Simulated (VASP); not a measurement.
# GaN in VASP: relaxation of the atoms with PBE+D3(BJ)

Aim: the relaxation of the atoms of GaN with PBE+D3(BJ).

All numbers are computed with VASP 6.6.1; they aren't measurements. Logs are shortened: lines on timing, memory, paths and dates and some standing lists are left out, and cuts for length are marked.

### 1 Starting point

The cell holds a slab with vacuum, 2 atoms: a = 3.134 Å, b = 3.134 Å, c = 21.986 Å, α = 90.00°, β = 90.00°, γ = 120.00°.

The cell was built by a generator and needn't be a form met in nature.

### 2 Relaxation of the atoms, PBE+D3(BJ)

File INCAR:

```
  PREC = Accurate
  ENCUT = 520
  EDIFF = 1E-7
  ISMEAR = 0
  SIGMA = 0.04
  LREAL = False
  LASPH = True
  NELM = 120
  ALGO = Fast
  ISIF = 2
  LWAVE = False
  LCHARG = False
  LDIPOL = True
  IDIPOL = 3
  DIPOL = 0.5 0.5 0.500
  GGA = PE
  IVDW = 12
  IBRION = 2
  NSW = 90
  EDIFFG = -0.02
```

File KPOINTS:

```
Automatic mesh
0
Gamma
  12 12 1
```

File POSCAR:

```
GaN
1.0
    3.1343704200      0.0000000000      0.0000000000
   -1.5671852100      2.7144444300      0.0000000000
    0.0000000000      0.0000000000     21.9859595600
Ga N
1 1
Direct
    0.6666670000      0.3333330000      0.5000000000
    0.0000000000      1.0000000000      0.5000000000
```

Potentials or basis: VASP PAW PBE potentials, release 64 (Ga_d, N).

Run with:

```sh
$ cat potpaw_PBE.64/Ga_d/POTCAR potpaw_PBE.64/N/POTCAR > POTCAR
$ mpirun -np 1 vasp_std > vasp.out
```

OUTCAR:

```text
PREC = Accurate
   ENCUT = 520
   EDIFF = 1E-7
   ISMEAR = 0
   LREAL = False
   LASPH = True
   NELM = 120
   ISIF = 2
   GGA = PE
   IVDW = 12
   IBRION = 2
   NSW = 90
   EDIFFG = -0.02
 IVDW          = 12

 ion  position               nearest neighbor table
   1  0.667  0.333  0.500-   2 1.81   2 1.81   2 1.81
   2  0.000  0.000  0.500-   1 1.81   1 1.81   1 1.81

  LATTYP: Found a hexagonal cell.
 ALAT       =     3.1343704200
 C/A-ratio  =     7.0144739179

  Lattice vectors:

 A1 = (   3.1343704200,   0.0000000000,   0.0000000000)
 A2 = (  -1.5671852100,   2.7144444300,   0.0000000000)
 A3 = (   0.0000000000,   0.0000000000,  21.9859595600)

Analysis of symmetry for initial positions (statically):
=====================================================================
 Subroutine PRICEL returns:
 Original cell was already a primitive cell.

 Routine SETGRP: Setting up the symmetry group for a
 hexagonal supercell.

 Subroutine GETGRP returns: Found 12 space group operations
 (whereof 12 operations were pure point group operations)
 out of a pool of 24 trial point group operations.

The static configuration has the point symmetry D_3h.

Analysis of symmetry for dynamics (positions and initial velocities):
=====================================================================
 Subroutine PRICEL returns:
 Original cell was already a primitive cell.

 Routine SETGRP: Setting up the symmetry group for a
 hexagonal supercell.

 Subroutine GETGRP returns: Found 12 space group operations
 (whereof 12 operations were pure point group operations)
 out of a pool of 24 trial point group operations.

The dynamic configuration has the point symmetry D_3h.

 Subroutine INISYM returns: Found 12 space group operations
 (whereof 12 operations are pure point group operations),
 and found     1 'primitive' translations

----------------------------------------------------------------------------------------

                                     Primitive cell

  volume of cell :     187.0582

  direct lattice vectors                    reciprocal lattice vectors
     3.134370420  0.000000000  0.000000000     0.319043338  0.184199755  0.000000000
    -1.567185210  2.714444430  0.000000000     0.000000000  0.368399511  0.000000000
     0.000000000  0.000000000 21.985959560     0.000000000  0.000000000  0.045483573

  length of vectors
     3.134370420  3.134370439 21.985959560     0.368399513  0.368399511  0.045483573

  position of ions in fractional coordinates (direct lattice)
     0.666667000  0.333333000  0.500000000
     0.000000000  0.000000000  0.500000000

  ion indices of the primitive-cell ions
   primitive index   ion index
                 1           1
                 2           2

----------------------------------------------------------------------------------------

 KPOINTS: Automatic mesh

Automatic generation of k-mesh.
 Grid dimensions read from file:
 generate k-points for:   12   12    1

 Generating k-lattice:

  Cartesian coordinates                     Fractional coordinates (reciprocal lattice)
     0.026586945  0.015349980  0.000000000     0.083333333  0.000000000  0.000000000
     0.000000000  0.030699959  0.000000000     0.000000000  0.083333333  0.000000000
     0.000000000  0.000000000  0.045483573     0.000000000  0.000000000  1.000000000

  Length of vectors
     0.030699959  0.030699959  0.045483573

  Shift w.r.t. Gamma in fractional coordinates (k-lattice)
     0.000000000  0.000000000  0.000000000

 Subroutine IBZKPT returns following result:
 ===========================================

 Found     19 irreducible k-points:

 Following reciprocal coordinates:
            Coordinates               Weight
  0.000000  0.000000  0.000000      1.000000
  0.083333  0.000000  0.000000      6.000000
  0.166667 -0.000000  0.000000      6.000000
  0.250000  0.000000  0.000000      6.000000
  0.333333  0.000000  0.000000      6.000000
  0.416667 -0.000000  0.000000      6.000000
[... 11 lines left out ...]
  0.333333  0.250000  0.000000     12.000000
  0.333333  0.333333  0.000000      2.000000
   k-points           NKPTS =     19   k-points in BZ     NKDIM =     19   number of bands    NBANDS=     13
   number of dos      NEDOS =    301   number of ions     NIONS =      2
   total plane-waves  NPLWV =  96768
   dimension x,y,z NGX =    24 NGY =   24 NGZ =  168
   dimension x,y,z NGXF=    48 NGYF=   48 NGZF=  336
   ions per type =               1   1
   NGX,Y,Z   is equivalent  to a cutoff of  12.73, 12.73, 12.70 a.u.
   NGXF,Y,Z  is equivalent  to a cutoff of  25.46, 25.46, 25.41 a.u.
 SYSTEM =  unknown system
   PREC   = accura    normal or accurate (medium, high low for compatibility)
   ISTART =      0    job   : 0-new  1-cont  2-samecut
   ICHARG =      2    charge: 1-file 2-atom 10-const
   ISPIN  =      1    spin polarized calculation?
   LNONCOLLINEAR =      F non collinear calculations
   LSORBIT =      F    spin-orbit coupling
   LASPH  =      T    aspherical Exc in radial PAW
   ENCUT  =  520.0 eV  38.22 Ry    6.18 a.u.   5.83  5.83 40.88*2*pi/ulx,y,z
   NELM   =    120;   NELMIN=  2; NELMDL= -5     # of ELM steps
   EDIFF  = 0.1E-06   stopping-criterion for ELM
   LREAL  =      F    real-space projection
   EDIFFG = -.2E-01   stopping-criterion for IOM
   NSW    =     90    number of steps for IOM
   IBRION =      2    ionic relax: 0-MD 1-quasi-New 2-CG
   NFREE  =      1    steps in history (QN), initial steepest desc. (CG)
   ISIF   =      2    stress and relaxation
   ISYM   =      2    0-nonsym 1-usesym 2-fastsym
   POTIM  = 0.5000    time-step for ionic-motion
   TEBEG  =    0.0;   TEEND  =   0.0 temperature during run
   PSTRESS=    0.0 pullay stress
   NELECT =      18.0000    total number of electrons
   NUPDOWN=      -1.0000    fix difference up-down
   EMIN   =  10.00;   EMAX   =-10.00  energy-range for DOS
   EFERMI =   0.00;   METHOD = LEGACY
   ISMEAR =     0;   SIGMA  =   0.04  broadening in eV -4-tet -1-fermi 0-gaus
   EFERMI_NEDOS =   21; number of points for ismear=-14 and -15
   IALGO  =     68    algorithm
   IMIX   =      4    mixing-type and parameters
     AMIX     =   0.40;   BMIX     =  1.00
     AMIX_MAG =   1.60;   BMIX_MAG =  1.00
  volume/ion in A,a.u.               =      93.53       631.17
  Fermi-wavevector in a.u.,A,eV,Ry     =   0.750194  1.417661  7.657232  0.562791
  Thomas-Fermi vector in A             =   1.846888
   LORBIT       =      0    0 simple, 1 ext, 2 COOP (PROOUT), +10 PAW based schemes
   GGA     = PE    functional components
   LHFCALC =     F    Hartree Fock is set to
   AEXX    =    0.0000 exact exchange contribution
   IVDW    =    12    specifies the selected vdW correction
   LEPSILON=     F    determine dielectric tensor
   LRPA    =     F    only Hartree local field effects (RPA)
 conjugate gradient relaxation of ions
 non-spin polarized calculation
 RMM-DIIS sequential band-by-band and
 Gauss-broadening in eV      SIGMA  =   0.04
  energy-cutoff  :      520.00
  volume of cell :      187.06
 maximum number of plane-waves:      5068
 NGX is ok and might be reduce to    24
   NGX = 11   NGY = 11   NGZ = 81

 number of electron      18.0000004 magnetization

 dipolmoment           0.000000      0.000000     -0.000000 electrons x Angstroem

 Free energy of the ion-electron system (eV)
  ---------------------------------------------------
  ext. energy  EPLUGINS =         0.00000000
  ---------------------------------------------------
  free energy    TOTEN  =       -11.38840371 eV

  energy without entropy =      -11.38840371  energy(sigma->0) =      -11.38840371

 E-fermi :  -3.8310     XC(G=0):  -2.0213

 val. band max:       -4.0313793498   @ k =   0.3333   0.3333   0.0000
 cond. band min:      -1.4679814558   @ k =   0.0000   0.0000   0.0000
 fundamental gap:      2.5633978940
 Fermi energy:        -3.8310400679

 k-point     1 :       0.0000    0.0000    0.0000
  band No.  band energies     occupation
      1     -19.5984      2.00000
      2     -17.3172      2.00000
      3     -17.3172      2.00000
      4     -16.9739      2.00000
      5     -16.9739      2.00000
      6     -16.3419      2.00000
      7      -6.8358      2.00000
      8      -4.1506      2.00000
      9      -4.1506      2.00000
     10      -1.4680      0.00000
     11       0.7484      0.00000
     12       1.1414      0.00000
     13       1.9357      0.00000

 k-point     2 :       0.0833    0.0000    0.0000
  band No.  band energies     occupation
      1     -19.5366      2.00000
      2     -17.3189      2.00000
      3     -17.2932      2.00000
      4     -16.9849      2.00000
      5     -16.9754      2.00000
      6     -16.3080      2.00000
      7      -6.7167      2.00000
      8      -4.7659      2.00000
      9      -4.3078      2.00000
     10      -1.0614      0.00000
     11       0.8541      0.00000
     12       1.3496      0.00000
     13       2.0606      0.00000

 k-point     3 :       0.1667   -0.0000    0.0000
  band No.  band energies     occupation
      1     -19.3710      2.00000
      2     -17.3153      2.00000
      3     -17.2265      2.00000
      4     -17.0145      2.00000
      5     -16.9796      2.00000
      6     -16.2003      2.00000
      7      -6.3722      2.00000
      8      -6.0380      2.00000
      9      -4.7129      2.00000
     10      -0.3300      0.00000
     11       1.1375      0.00000
     12       1.9442      0.00000
     13       2.4017      0.00000
[... 225 lines left out ...]
 k-point    18 :       0.3333    0.2500    0.0000
  band No.  band energies     occupation
      1     -18.7408      2.00000
      2     -17.2289      2.00000
      3     -17.1099      2.00000
      4     -17.0309      2.00000
      5     -16.9400      2.00000
      6     -14.8406      2.00000
      7      -9.7528      2.00000
      8      -8.0486      2.00000
      9      -4.1486      2.00000
     10       1.2059      0.00000
     11       3.9960      0.00000
     12       5.2288      0.00000
     13       5.4174      0.00000

 k-point    19 :       0.3333    0.3333    0.0000
  band No.  band energies     occupation
      1     -18.7178      2.00000
      2     -17.2296      2.00000
      3     -17.1069      2.00000
      4     -17.0395      2.00000
      5     -16.9399      2.00000
      6     -14.7194      2.00000
      7      -9.6626      2.00000
      8      -8.5076      2.00000
      9      -4.0314      2.00000
     10       1.2390      0.00000
     11       4.3670      0.00000
     12       5.0238      0.00000
     13       5.9237      0.00000

------------------------ aborting loop because EDIFF is reached ----------------------------------------

 vacuum level on the upper side and lower side of the slab       (xc-potential included)        -0.010        -0.010

 Edisp (eV)   -0.18605

 E8    (eV) :    -0.0790

  FORCE on cell =-STRESS in cart. coord.  units (eV):
  Direction    XX          YY          ZZ          XY          YZ          ZX
  --------------------------------------------------------------------------------------
  -------------------------------------------------------------------------------------
  Total       2.61223     2.61223    -0.01410     0.00000    -0.00000     0.00000
  in kB      22.37412    22.37412    -0.12076     0.00000    -0.00000     0.00000
  external pressure =       14.88 kB  Pullay stress =        0.00 kB

 VOLUME and BASIS-vectors are now :
 -----------------------------------------------------------------------------
  energy-cutoff  :      520.00
  volume of cell :      187.06
      direct lattice vectors                 reciprocal lattice vectors
     3.134370420  0.000000000  0.000000000     0.319043338  0.184199755  0.000000000
    -1.567185210  2.714444430  0.000000000     0.000000000  0.368399511  0.000000000
     0.000000000  0.000000000 21.985959560     0.000000000  0.000000000  0.045483573

 POSITION                                       TOTAL-FORCE (eV/Angst)
 -----------------------------------------------------------------------------------
      1.56719      0.90481     10.99298        -0.000000      0.000000      0.000000
      0.00000      0.00000     10.99298         0.000000     -0.000000      0.000000
 -----------------------------------------------------------------------------------
    total drift:                               -0.000237      0.000136      0.000000

  FREE ENERGIE OF THE ION-ELECTRON SYSTEM (eV)
  ---------------------------------------------------
  free  energy   TOTEN  =       -11.5744544691 eV

  energy  without entropy=      -11.5744544691  energy(sigma->0) =      -11.57445447

 reached required accuracy - stopping structural energy minimisation

 vacuum level on the upper side and lower side of the slab         1.222         1.222
```

It took 49 s on 1 thread of AMD EPYC 9R14 (Zen 4), shared host; peak memory 0.27 GiB.

Results:

* Free energy: -11.5745 eV
* Band gap on the k mesh: 2.56 eV, indirect (least direct gap 2.68 eV)
* Dispersion energy per atom: -0.093 eV

Final structure:
```cif
data_structure
_symmetry_space_group_name_H-M 'P 1'
_symmetry_Int_Tables_number 1
_cell_length_a 3.1344
_cell_length_b 3.1344
_cell_length_c 21.9860
_cell_angle_alpha 90.000
_cell_angle_beta 90.000
_cell_angle_gamma 120.000
_cell_volume 187.06
loop_
_atom_site_label
_atom_site_type_symbol
_atom_site_fract_x
_atom_site_fract_y
_atom_site_fract_z
_atom_site_occupancy
Ga1 Ga 0.66667 0.33333 0.50000 1
N1 N 0.00000 0.00000 0.50000 1
```

Caveat: the relaxation stopped at its first step, so nothing moved. A hybrid or GW would open this gap; PBE tends to underestimate it.
